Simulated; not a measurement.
## Rb3Sb: settings compared

The input file (plane waves):

```yaml
crystal:
  lattice:
    - [3.027317, 5.243467, 0.0]
    - [-3.027317, 5.243467, 0.0]
    - [0.0, 0.0, 10.69216]
  atoms:
    - { symbol: Sb, position: [0.3333, 0.3334, 0.25] }
    - { symbol: Sb, position: [0.6666, 0.6667, 0.75] }
    - { symbol: Rb, position: [0.3333, 0.3334, 0.5833] }
    - { symbol: Rb, position: [0.6666, 0.6667, 0.0833] }
    - { symbol: Rb, position: [0.3333, 0.3334, 0.9167] }
    - { symbol: Rb, position: [0.6667, 0.6667, 0.4167] }
    - { symbol: Rb, position: [0.0, 0.0, 0.25] }
    - { symbol: Rb, position: [0.0, 0.0, 0.75] }
  symmetry: { tolerance: 0.0003 }
kpoints:
  mp_grid: { grid: [4, 4, 2], shift: [0, 0, 0] }
magnetization:
  spin_polarized: false
scf:
  occupations: { method: fermi_dirac }
hamiltonian:
  pseudopotentials: { kind: paw }
  xc: pbesol
basis:
  ecutwfc: 420
output:
  forces: true
  stress: true
  eigenvalues: true
```

Launch command:

```bash
dft run input.yaml --threads 1 --pin off --max-ram 2560MiB --backend cpu --events-out ev --progress --plain --runs-dir out
```

Origin of the cell: a known structure type with other elements, at an estimated volume, so it need not be a known compound.

The smearing width isn't typed, so it takes its default of 0.1 eV.

Output of this run (shortened):

```
SCF iter   1: F=—  HF=-32120.870920 eV  Δρ=1.83e-3  dr2=1.24e-2
SCF iter   2: F=—  HF=-32120.871660 eV  Δρ=8.66e-4  dr2=2.45e-3
SCF iter   3: F=—  HF=-32120.872329 eV  Δρ=2.30e-4  dr2=2.12e-4
SCF iter   4: F=—  HF=-32120.872532 eV  Δρ=4.43e-5  dr2=1.44e-5
SCF iter   5: F=—  HF=-32120.872726 eV  Δρ=1.12e-5  dr2=1.18e-6
SCF iter   6: F=-32120.872727 eV  HF=-32120.872727 eV  Δρ=2.76e-6  dr2=7.51e-8
SCF 1 converged in 6 iterations: F = -32120.872727 eV  dr2 = 7.51e-8
SCF converged after 6 iterations
Free energy (F): -32120.872727 eV
Harris-Foulkes:  -32120.872727 eV  (|F-HF|=2.27e-8)
Internal energy: -32120.844314 eV  (E = F + TS)
E sigma→0 (E₀):  -32120.858520 eV
Entropy (-TS):   -0.028413 eV (-3.552 meV/atom)
Fermi energy:    5.526204 eV
--- Per-component energies (eV) ---
  E_band       = -884.306610
  E_kinetic    = 1576.203523
  E_local      = -7433.748483  (includes V_loc(G=0)·N_el)
  E_nonlocal   = 1779.828434
  E_hartree    = 2714.366877
  E_xc         = -1052.353118
  E_vxc        = -1013.611798  (∫ρ·V_xc dr)
  E_paw        = -24417.481269  (= ΣΔE_a)
  E_vpaw       = -1221.703857  (= ΣTr[D̂ρ^β])
  E_aug_tail   = -0.000011  (compensation charges beyond the density's cutoff)
  E_ewald      = -5289.066005
  E_core_change = 1.405738  (= ΣΔE_core)
  E_smearing   = -0.028413  (= −TS)
  Σ components = -32120.872727   (vs F -32120.872727, Δ=0.00e0)
--- Forces (eV/Å), atoms counted from 1 ---
  atom   1  Sb     0.000000     0.000000     0.000000
  atom   2  Sb     0.000000     0.000000     0.000000
  atom   3  Rb    -0.000000     0.000000     0.013352
  atom   4  Rb     0.000000    -0.000000     0.013352
  atom   5  Rb     0.000000     0.000000    -0.013352
  atom   6  Rb     0.000000    -0.000000    -0.013352
  atom   7  Rb     0.000000     0.000000     0.000000
  atom   8  Rb     0.000000     0.000000     0.000000
  max |Σ_I F_I| component: 5.78e-17 eV/Å
--- Stress (GPa, compression-positive) ---
        1.648799       0.000000       0.000000
        0.000000       1.648799       0.000000
        0.000000       0.000000       1.613942
  P = ⅓ Tr σ = 1.6372 GPa (16.372 kbar)
```

The same input was run again with these changes:

1. `scf.eigensolver.kind` default → davidson
2. `scf.initial_density.chi_scale` default → 0.1
3. `crystal.symmetry` { tolerance: 0.0003 } → { detect: false }; `scf.n_extra_bands` default → 32
4. `kpoints.mp_grid.grid` [4, 4, 2] → [1, 1, 1]; `scf.max_iter` default → 100

| run | end | SCF iterations | P (GPa) | max force component (eV/Å) | moment (μB) | ΔE(σ→0) (meV/atom) |
| --- | --- | --- | --- | --- | --- | --- |
| base | converged | 6 | 1.64 | 0.013 | – | 0 |
| 1 | converged | 7 | 1.64 | 0.013 | – | 0.00 |
| 2 | converged | 8 | 1.64 | 0.013 | – | 0.00 |
| 3 | converged | 7 | 1.64 | 0.013 | – | 0.00 |
| 4 | converged | 8 | -0.29 | 0.330 | – | 52.58 |

Energies are compared only where functional, datasets, charge and starting cell are the same.

Not properties of the system: run 4 (one k-point for a small cell).

Caveats of the base run: no spin-orbit coupling, though heavy elements are present; the k mesh is coarse if the cell is a metal.

The base run took 8.8 s of wall time on 1 CPU thread(s) of a shared host, from the program's own first density.
